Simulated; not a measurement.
**B2O3: the band gap up the ladder of functionals**

The task here is to estimate one member of a computed series from the others.

The runs shown are made with an electronic-structure code. PAW datasets, plane waves. The cell comes from a prototype generator: it can be a known phase or a hypothetical one. Spin polarisation is off.

**Starting point**

The cell was relaxed beforehand with r2SCAN.

Space group R-3c (No. 167), trigonal; conventional cell a = 4.363 Å, c = 18.547 Å, 10.19 Å³ an atom. Around B lie 3 O at 1.37 Å; around O lie 2 B at 1.37 Å.

The structure in full:

```cif
data_structure
_symmetry_space_group_name_H-M 'R-3c:H'
_symmetry_Int_Tables_number 167
_cell_length_a 4.3635
_cell_length_b 4.3635
_cell_length_c 18.5467
_cell_angle_alpha 90.000
_cell_angle_beta 90.000
_cell_angle_gamma 120.000
_cell_volume 305.82
loop_
_atom_site_label
_atom_site_type_symbol
_atom_site_symmetry_multiplicity
_atom_site_Wyckoff_symbol
_atom_site_fract_x
_atom_site_fract_y
_atom_site_fract_z
_atom_site_occupancy
B1 B 12 c 0.66667 0.33333 0.24898 1
O1 O 18 e 0.28795 0.33333 0.08333 1
```

Set-up of the first run:

input.yaml

```yaml
crystal:
  lattice:
    - [2.1817346858, 1.2596251082, 6.1822471885]
    - [-2.1817346858, 1.2596251082, 6.1822471885]
    - [0.0, -2.5192502163, 6.1822471885]
  atoms:
    - { symbol: B, position: [0.9156419683, 0.9156419683, 0.9156419683] }
    - { symbol: B, position: [0.4156419683, 0.4156419683, 0.4156419683] }
    - { symbol: B, position: [0.0843580317, 0.0843580317, 0.0843580317] }
    - { symbol: B, position: [0.5843580317, 0.5843580317, 0.5843580317] }
    - { symbol: O, position: [0.3712854611, 0.1287145389, 0.75] }
    - { symbol: O, position: [0.1287145389, 0.75, 0.3712854611] }
    - { symbol: O, position: [0.6287145389, 0.8712854611, 0.25] }
    - { symbol: O, position: [0.25, 0.6287145389, 0.8712854611] }
    - { symbol: O, position: [0.8712854611, 0.25, 0.6287145389] }
    - { symbol: O, position: [0.75, 0.3712854611, 0.1287145389] }
kpoints:
  mp_grid: { grid: [8, 8, 8] }
  band_path:
    path:
      - [[0.0, 0.0, 0.0], [0.5, 0.5, 0.5], [0.8056576325097, 0.1943423674903, 0.5]]
      - [[0.5, -0.1943423674903, 0.1943423674903], [0.5, -5.529948128155e-17, -5.297324106408e-17], [0.0, 0.0, 0.0], [0.3471711837451, -0.3471711837451, 1.365484391492e-17]]
      - [[0.6528288162549, -5.331049667594e-17, 0.3471711837451], [0.5, -3.121503550936e-17, 0.5], [0.0, 0.0, 0.0]]
    npoints: 10
hamiltonian:
  xc: pbe
scf:
  occupations: { method: fermi_dirac, width: 0.02 }
  n_extra_bands: 6
output:
  forces: true
  stress: true
  eigenvalues: true
```

Launch:

```
$ dft run input.yaml --threads 2 --pin off --max-ram 20275MiB --backend cpu --events-out ev --progress --plain --runs-dir out
```

Among the steps run: Band structure with PBE; r2SCAN at the same geometry; Single point with HSE06; Single point with PBE0.

One of the session's tables, all rows but one given; the rest of the session is left out.

```
 level  gap (eV)
   PBE      4.72
r2SCAN      5.55
 HSE06         ?
  PBE0      7.50
```

**Question.** Estimate the row for HSE06.

As computed: gap (eV): 6.73. In the column «gap (eV)» it lies between r2SCAN (5.55) and PBE0 (7.50).

Meshes: PBE 8×8×8, r2SCAN 8×8×8, HSE06 4×4×4, PBE0 4×4×4

PBE gives the least gap, 4.72 eV, and PBE0 the largest, 7.50 eV. Against HSE06, PBE is short by 2.01 eV, at 70 % of it, and r2SCAN 82 %. PBE0 lies 0.78 eV above HSE06, which differs from it by screening the long-range exchange.

Limits of these values: Warnings in the runs' records: stress scf threshold loose, stress exchange threshold loose.

Wall time of the runs with 10 atoms in the input: PBE band structure, 6 s on 2 threads; r2SCAN single point, 12 s on 2 threads; HSE06 single point, 28 s on one NVIDIA H100 GPU, with 2 threads; PBE0 single point, 31 s on one NVIDIA H100 GPU, with 2 threads. They ran on 2 threads of AMD EPYC 7R13 (Zen 3), plus one NVIDIA H100 GPU for 2 of the runs. The times give a sense of scale, and aren't a controlled comparison. The hosts were shared with other jobs. The program was a development build.
